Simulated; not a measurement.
All numbers below come from DFT PBE, scalar-relativistic, plane waves, PAW. Settings: cutoff 420 eV, Γ-centred meshes spaced at most about 0.3 Å⁻¹, and about 0.25 Å⁻¹ or finer for metals (2π included), Gaussian smearing. No spin polarisation.

Temperature and zero-point effects are left out.

Two relaxed structures of Rb2MgGaC6N6:

1.

```
CELL_PARAMETERS angstrom
0.00000 5.46290 5.46290
5.46290 0.00000 5.46290
5.46290 5.46290 0.00000
ATOMIC_POSITIONS crystal
Rb 0.25000 0.25000 0.25000
Rb 0.75000 0.75000 0.75000
Mg 0.00000 0.00000 0.00000
Ga 0.50000 0.50000 0.50000
C 0.79333 0.20667 0.20667
C 0.20667 0.79333 0.20667
C 0.20667 0.20667 0.79333
C 0.20667 0.79333 0.79333
C 0.79333 0.20667 0.79333
C 0.79333 0.79333 0.20667
N 0.68530 0.31470 0.31470
N 0.31470 0.68530 0.31470
N 0.31470 0.31470 0.68530
N 0.31470 0.68530 0.68530
N 0.68530 0.31470 0.68530
N 0.68530 0.68530 0.31470
```

2.

```
CELL_PARAMETERS angstrom
0.00000 5.44817 5.44817
5.44817 0.00000 5.44817
5.44817 5.44817 0.00000
ATOMIC_POSITIONS crystal
Rb 0.25000 0.25000 0.25000
Rb 0.75000 0.75000 0.75000
Mg 0.50000 0.50000 0.50000
Ga 0.00000 0.00000 0.00000
C 0.80497 0.19503 0.19503
C 0.19503 0.80497 0.19503
C 0.19503 0.19503 0.80497
C 0.19503 0.80497 0.80497
C 0.80497 0.19503 0.80497
C 0.80497 0.80497 0.19503
N 0.69696 0.30304 0.30304
N 0.30304 0.69696 0.30304
N 0.30304 0.30304 0.69696
N 0.30304 0.69696 0.69696
N 0.69696 0.30304 0.69696
N 0.69696 0.69696 0.30304
```

Question: Which placement of the atoms is lower in energy, and by how much?

Answer: Cell 2 is lower, by 68 meV/atom. The two share one framework of sites and differ in which element sits where. Cell 1 has space group Fm-3m (No. 225), 20.4 Å³/atom and no gap on its mesh; cell 2 has space group Fm-3m (No. 225), 20.2 Å³/atom and no gap. The shortest distance is 1.18 Å (C–N) in cell 1 and 1.18 Å (C–N) in cell 2. Even the lower one lies +0.04 eV/atom against the reference forms of the elements (uncorrected), a margin that errors in the energy of the gaseous reference can exceed. In cell 1, Rb is surrounded by 12 C at 3.89 Å and 12 N at 3.93 Å; Mg is surrounded by 6 C at 2.26 Å; around Ga lie 6 N at 2.02 Å; around C lie 1 N at 1.18 Å, 1 Mg at 2.26 Å, 4 C at 3.19 Å, 1 Ga at 3.20 Å, 4 N at 3.79 Å and 4 Rb at 3.89 Å; N has 1 C at 1.18 Å, 1 Ga at 2.02 Å, 4 N at 2.86 Å, 1 Mg at 3.44 Å, 4 C at 3.79 Å and 4 Rb at 3.93 Å. In cell 2, Rb has 12 N at 3.90 Å and 12 C at 3.90 Å; Mg is surrounded by 6 N at 2.15 Å; around Ga lie 6 C at 2.13 Å; C has 1 N at 1.18 Å, 1 Ga at 2.13 Å, 4 C at 3.01 Å, 1 Mg at 3.32 Å and 4 Rb at 3.90 Å; around N lie 1 C at 1.18 Å, 1 Mg at 2.15 Å, 4 N at 3.04 Å, 1 Ga at 3.30 Å and 4 Rb at 3.90 Å. Both come from invented guesses.

In Fm-3m at 20.4 Å³/atom, Fm-3m at 20.2 Å³/atom an odd number of electrons in the primitive cell allows no gap without spin; a larger cell or a magnetic state could open one. A magnetic state wasn't ruled out in cells without spin, among them Fm-3m at 20.4 Å³/atom, Fm-3m at 20.2 Å³/atom. Cells relaxed within their symmetry can be saddle points.
